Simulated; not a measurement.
**Is this MgZn2O3 structure a true minimum?**

The cell was found from a proposed guess, not taken from experiment.

Level of theory: DFT PBE, scalar-relativistic, plane waves, PAW. Settings: cutoff 420 eV, Γ-centred mesh 12×12×12 on the computed 6-atom cell, Gaussian smearing of 0.02 eV; no spin polarisation.

The cell below (6 atoms, space group I-4m2 (No. 119)) is relaxed within its symmetry.

```
Mg Zn O
1.0
    -1.63816    1.63816    6.85759
     1.63816   -1.63816    6.85759
     1.63816    1.63816   -6.85759
Mg Zn O
1 2 3
Direct
  0.00000 0.00000 0.00000
  0.66613 0.66613 0.00000
  0.33387 0.33387 0.00000
  0.75000 0.25000 0.50000
  0.08183 0.58183 0.50000
  0.41817 0.91817 0.50000
```

For the test a repeat of it with 12 atoms (edges 3.28, 6.55, 7.24 Å) was strained at random (σ = 1.5 % a component), the atoms were moved at random (σ = 0.05 Å), and all was relaxed again on a coarse 4×2×4 mesh (in the run’s order of axes) with 0.10 eV smearing, with no symmetry imposed.

**Question.** What happens?

**Answer.** It returns, within 1 meV/atom of the unmoved cell on that mesh and with the same symmetry when read at 0.1 Å (F222 at 0.01 Å, so small strains and shifts remain). No instability shows in this cell; modes of other wave vectors, which need another repeat, aren't tested.

Wall time of the runs, where recorded: PBE single point (12 atoms), 12 s; PBE cell relaxation (2 runs, 6 to 12 atoms), 1.9 to 3.3 min each. They ran on one thread of Intel Xeon Platinum 8259CL (Skylake/Cascade Lake). This isn't a like-for-like benchmark. The hosts were shared with other jobs. The program was a development build.
